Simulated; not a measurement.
The calculation used DFT PBE, scalar-relativistic, plane waves, PAW. Settings: cutoff 420 eV, Γ-centred meshes spaced at most about 0.3 Å⁻¹, and about 0.25 Å⁻¹ or finer for metals (2π included), Gaussian smearing. No spin polarisation in the final relaxations.

All energies are static (0 K, no zero-point motion).

Two forms of CdSe₃S were relaxed alike.

A.

```xyz
5
Lattice="4.9340 0.0000 0.0000 0.0000 4.9340 0.0000 0.0000 0.0000 5.8302" Properties=species:S:1:pos:R:3 pbc="T T T"
Cd    0.0000    0.0000    3.3107
Se    0.0000    2.4670    1.8705
Se    0.0000    0.0000    0.0545
Se    2.4670    0.0000    1.8705
S     2.4670    2.4670    1.2807
```

B.

```xyz
5
Lattice="4.8990 0.0000 0.0000 0.0000 4.8990 0.0000 0.0000 0.0000 4.8990" Properties=species:S:1:pos:R:3 pbc="T T T"
Cd    0.0000    0.0000    0.0000
Se    0.0000    2.4495    2.4495
Se    2.4495    2.4495    0.0000
Se    2.4495    0.0000    2.4495
S     2.4495    2.4495    2.4495
```

Question: Which would you expect to be lower, and how large is the difference?

Answer: A is lower, by 171 meV/atom. A has space group P4mm (No. 99), 28.4 Å³/atom and no gap on its mesh; B has the antiperovskite type, space group Pm-3m (No. 221), 23.5 Å³/atom and no gap. Counting Cd or Se atoms around S (for each partner element, those within 1.25 times its shortest distance or 1.15 times the sum of covalent radii, where it is the nearest in units of that sum or under 1.3), A has S 4 and B has S 6. The lower one is the more open, so pressure narrows the difference. Even the lower one lies +0.23 eV/atom against the reference forms of the elements (uncorrected), so neither is stable at this level. In A, Cd has 1 Se at 2.57 Å, 4 Se at 2.86 Å and 1 Se at 3.26 Å; around Se on a site of symmetry 2mm lie 2 S at 2.54 Å, 2 Cd at 2.86 Å and 2 Se at 3.06 Å; S is surrounded by 4 Se at 2.54 Å; 1 more site not described. In B, around Cd lie 12 Se at 3.46 Å; Se has 2 S at 2.45 Å, 4 Cd at 3.46 Å and 8 Se at 3.46 Å; S is surrounded by 6 Se at 2.45 Å. Both come from invented guesses.

A magnetic state wasn't ruled out in cells without spin, among them P4mm, Pm-3m. Cells relaxed within their symmetry can be saddle points.

Cost: of two of the runs behind this (PBE cell relaxation; inputs of 5 atoms), the shorter took 40 s of wall time and the longer 4.4 min, on one thread of Intel Xeon Platinum 8259CL (Skylake/Cascade Lake). Launch command: `dft run input.yaml --threads 1 --pin off --max-ram 2560MiB --backend cpu --events-out ev --progress --plain --runs-dir out`. The hosts were shared, so the times are rough. The program was a development build.
